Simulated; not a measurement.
Lattice vibrations of MgO at Γ at -9.5 GPa

All numbers below come from DFT PBE, scalar-relativistic, plane waves, PAW. Cutoff 420 eV, 10×10×10 k-points (Γ-centred), fixed occupations. No spin polarisation. Phonons by linear response, acoustic sum rule imposed.

The cell is fixed (symmetry leaves no force on the atoms) and stands under -9.5 GPa:
```yaml
crystal:
  lattice:
    - [2.73290, 0.00000, 0.00000]
    - [0.00000, 2.73290, 0.00000]
    - [0.00000, 0.00000, 2.73290]
  atoms:
    - { symbol: Mg, position: [0.00000, 0.00000, 0.00000] }
    - { symbol: O, position: [0.50000, 0.50000, 0.50000] }
```

Its imaginary modes show that this cell, the ideal cubic caesium chloride prototype, isn't a minimum of the energy. The run warned that the force constants aren't converged on this k mesh, so the frequencies and all that is formed from them are rough.

Optical modes at Γ (transverse, no macroscopic field); i marks an imaginary frequency:
| frequency (meV) | degeneracy | IR intensity of the level ((D/Å)²/amu) | Raman activity of the level (Å⁴/amu) |
| --- | --- | --- | --- |
| 17.7i | 3 | 34.88 | 0.0 |

3 of the 3 optical modes are unstable, so the structure is a saddle point of the energy and would distort without enlarging its cell.

```json
{
  "Electronic dielectric constant ε∞ (principal values)": "4.15",
  "Refractive index √ε∞, mean": "2.04",
  "Kohn–Sham gap on the mesh": "1.61 eV",
  "Cost": "2.2 min on 1 thread of AMD EPYC 7R43 64-Core Processor (Zen 3), with other jobs on the host, peak memory 0.62 GiB"
}
```

Born effective charges (e):
```json
{"atom": "Mg (atom 1)", "Z*xx": "2.21", "Z*yy": "2.21", "Z*zz": "2.21", "mean": "2.21"}
{"atom": "O (atom 2)", "Z*xx": "-2.21", "Z*yy": "-2.21", "Z*zz": "-2.21", "mean": "-2.21"}
```